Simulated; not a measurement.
**Structure relaxation of NaTe**

Computed with an electronic-structure code, DFT PBE, scalar-relativistic, plane waves, PAW. Cutoff 420 eV, Γ-centred k mesh, Gaussian smearing, no spin polarisation in the final step.

The start puts NaTe on the rock salt structure type (Fm-3m, No. 225), with Te in place of Cl, at a guessed volume.

```yaml
crystal:
  lattice:
    - [0.00000, 3.00816, 3.00816]
    - [3.00816, 0.00000, 3.00816]
    - [3.00816, 3.00816, 0.00000]
  atoms:
    - { symbol: Na, position: [0.00000, 0.00000, 0.00000] }
    - { symbol: Te, position: [0.50000, 0.50000, 0.50000] }
```

Cell and atoms relax at zero pressure; the relaxation can't lower the symmetry of the start. After a coarse first stage the cell is made exact in the group found at 0.06 Å.

The zero of energy is the elements' standard structures at the same level; no fitted shifts are applied.

(1) What does it relax into?

(2) What are its volume, energy, density and gap?

## Answers

(1) It keeps Fm-3m (No. 225). The result has the rock salt structure. Conventional cell: a = 6.345 Å. Na has 6 Te at 3.17 Å; Te has 6 Na at 3.17 Å.

Space group Fm-3m (No. 225). a = 6.345 Å, b = 6.345 Å, c = 6.345 Å, α = 90.00°, β = 90.00°, γ = 90.00°
| atom | site | symmetry | x | y | z |
| --- | --- | --- | --- | --- | --- |
| Na | 4a | m-3m | 0.0000 | 0.0000 | 0.0000 |
| Te | 4b | m-3m | 0.5000 | 0.0000 | 0.0000 |

(2) The volume per atom is 31.93 Å³, the density is 3.92 g/cm³ and the energy over the elements is -0.35 eV/atom. The gap on the 16×16×16 mesh is 0 eV (a metal).

The final run used a 16×16×16 mesh on its 2-atom cell and 0.10 eV smearing. For metals, differences of a few meV/atom aren't resolved. Spin–orbit coupling is left out. Symmetry constrained the relaxation, so the result can be a saddle point.

Cost: 3 runs of about 0.79 core-minutes in all, on Arm Neoverse V1 (shared hosts).